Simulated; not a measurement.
Computed with DFT PBE, scalar-relativistic, plane waves, PAW. Settings: cutoff 420 eV, Γ-centred meshes spaced at most about 0.3 Å⁻¹, and about 0.25 Å⁻¹ or finer for metals (2π included), Gaussian smearing. No spin polarisation.

These are static total energies at zero pressure.

Two forms of Si5Mo2 were relaxed alike.

A.

```yaml
crystal:
  lattice:
    - [4.58231, 0.00000, 0.00000]
    - [1.53502, 4.38375, 0.00000]
    - [1.95148, 1.23462, 5.42253]
  atoms:
    - { symbol: Si, position: [0.61696, 0.62440, 0.96083] }
    - { symbol: Si, position: [0.17277, 0.31091, 0.94796] }
    - { symbol: Si, position: [0.79126, 0.81371, 0.50981] }
    - { symbol: Si, position: [0.32643, 0.31972, 0.48860] }
    - { symbol: Si, position: [0.97582, 0.82237, 0.06927] }
    - { symbol: Mo, position: [0.35286, 0.88846, 0.29137] }
    - { symbol: Mo, position: [0.76390, 0.22045, 0.73216] }
```

B.

```yaml
crystal:
  lattice:
    - [5.24033, 0.00000, 0.00000]
    - [0.00000, 3.72296, 2.85145]
    - [0.00000, -3.72296, 2.85145]
  atoms:
    - { symbol: Si, position: [0.00000, 0.55273, 0.14627] }
    - { symbol: Si, position: [0.00000, 0.14627, 0.55273] }
    - { symbol: Si, position: [0.50000, 0.04359, 0.53702] }
    - { symbol: Si, position: [0.50000, 0.53702, 0.04359] }
    - { symbol: Si, position: [0.00000, 0.65797, 0.65797] }
    - { symbol: Mo, position: [0.25579, 0.02978, 0.02978] }
    - { symbol: Mo, position: [0.74421, 0.02978, 0.02978] }
```

Question: Which is lower in energy, and by how much?

Answer: A is lower, by 289 meV/atom. A has space group P1 (No. 1), 15.6 Å³/atom and no gap on its mesh; B has space group Amm2 (No. 38), 15.9 Å³/atom and no gap. Counting Si atoms around Mo (those within 1.25 times the shortest such distance or 1.15 times the sum of covalent radii, 1.27 where that leaves under three; a slash parts the counts of unlike sites), A has Mo 8/9 and B has Mo 9. A holds Si–Si bonds in all directions (shortest 2.44 Å); B holds Si–Si nets (shortest 2.32 Å). In A, Si on its first site is surrounded by 2 Mo at 2.39–2.43 Å, 3 Si at 2.45–2.47 Å, 1 Si at 2.69 Å, 1 Mo at 2.88 Å and 2 Si at 2.90–3.04 Å; Si on its second site has 4 Si at 2.47–2.55 Å, 2 Mo at 2.49–2.53 Å, 1 Mo at 2.78 Å and 1 Si at 2.90 Å; Mo on its first site is surrounded by 8 Si at 2.39–2.67 Å; 4 more sites not described. In B, Si on a site of symmetry m is surrounded by 1 Si at 2.32 Å, 1 Si at 2.46 Å, 2 Si at 2.66 Å, 4 Mo at 2.72–2.78 Å and 3 Si at 2.94–3.03 Å; Si on a second site of symmetry m is surrounded by 4 Mo at 2.66–2.69 Å, 2 Si at 2.66 Å and 2 Si at 2.85 Å; Mo has 9 Si at 2.51–2.78 Å and 2 Mo at 2.56–2.68 Å; 1 more site not described. Origin: A, invented, then shaken at random and relaxed again; B, invented.

Cells relaxed within their symmetry can be saddle points.
